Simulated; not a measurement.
AlIn3N4 as one 8-atom ordering (Pm) on the wurtzite lattice, relaxed with r2SCAN. Space group Pm (No. 6), monoclinic; conventional cell a = 5.552 Å, b = 3.417 Å, c = 5.969 Å, β = 90.2°, 14.15 Å³ an atom. Around Al lie 4 N at 1.89–1.99 Å; around In lie 4 N at 2.15–2.22 Å; around In lie 4 N at 2.12–2.20 Å; around In lie 4 N at 2.12–2.16 Å; around N lie 1 Al at 1.89 Å and 3 In at 2.14 Å; around N lie 4 In at 2.12–2.15 Å; around N lie 2 Al at 1.99 Å and 2 In at 2.20–2.22 Å; around N lie 1 Al at 1.91 Å and 3 In at 2.16 Å.

4 runs of the program on this cell differ in the functional (and in the settings that go with it). Levels are in eV from each run's valence top; v1 is the last filled band, c1 the first empty one.

Run A, mean stress +4.1 GPa (compression positive):
```tsv
point	v5	v3	v1	c1	c2	c3
Γ	-1.11	-0.32	0.00	0.41	3.23	4.48
Z	-3.24	-1.77	-1.49	4.52	4.91	5.15
D	-2.25	-1.85	-0.77	3.62	4.29	4.51
B	-1.45	-0.61	-0.25	2.75	2.81	4.89
A	-1.49	-0.94	-0.83	3.47	3.80	4.00
E	-1.63	-1.42	-1.24	3.36	3.50	3.70
```

Run B, mean stress 0.0 GPa (compression positive):
```tsv
point	v5	v3	v1	c1	c2	c3
Γ	-1.13	-0.33	0.00	0.73	3.69	4.99
Z	-3.28	-1.81	-1.52	4.97	5.34	5.60
D	-2.30	-1.87	-0.79	4.09	4.74	4.98
B	-1.49	-0.61	-0.26	3.10	3.20	5.40
A	-1.53	-0.96	-0.85	3.86	4.21	4.43
E	-1.68	-1.46	-1.27	3.78	3.96	4.15
```

Run C, mean stress -1.4 GPa (compression positive):
```tsv
point	v5	v3	v1	c1	c2	c3
Γ	-1.18	-0.30	0.00	2.08	5.21	6.50
Z	-3.51	-1.95	-1.62	6.57	6.82	7.11
D	-2.45	-1.98	-0.82	5.62	6.13	6.49
B	-1.60	-0.65	-0.28	4.62	4.68	7.03
A	-1.62	-1.04	-0.93	5.39	5.76	6.01
E	-1.79	-1.52	-1.33	5.18	5.40	5.55
```

Run D, mean stress -1.2 GPa (compression positive):
```tsv
point	v5	v3	v1	c1	c2	c3
Γ	-1.17	-0.32	0.00	1.42	4.48	5.76
Z	-3.47	-1.93	-1.60	5.82	6.09	6.37
D	-2.43	-1.96	-0.82	4.88	5.41	5.76
B	-1.59	-0.64	-0.28	3.89	3.96	6.28
A	-1.60	-1.02	-0.92	4.65	5.02	5.27
E	-1.77	-1.51	-1.32	4.46	4.68	4.83
```

Question: Match the runs to PBE, r2SCAN, HSE06, PBE0.

Answer: A is PBE, B is r2SCAN, C is PBE0, D is HSE06. In order of the gap: PBE 0.41, r2SCAN 0.73, HSE06 1.42, PBE0 2.08 eV. The stress vanishes for r2SCAN, which relaxed the cell.

The cell comes from a prototype generator: it can be a known phase or a hypothetical one. Spin polarisation is off.

No spin-orbit coupling is included; it can move band edges with weight on the heavy atoms by tenths of an eV.

The stress of a hybrid is loosely converged in these runs.

The meshes of the hybrids are coarse, so their gaps aren't converged to the digits shown.

Wall times with 8 atoms in the input: PBE band structure, 6.4 s; r2SCAN single point, 9.7 s; PBE relaxation, 24 s; r2SCAN relaxation, 25 s; HSE06 single point, 75 s; PBE0 single point, 77 s. They ran on 4 threads of Intel Xeon 6975P-C (Granite Rapids). Launch command: `dft run input.yaml --threads 4 --pin off --max-ram 6451MiB --backend cpu --events-out ev --progress --plain --runs-dir out`. Each time covers all that its run computed. The hosts were shared, so the times are rough. The program was a development build.
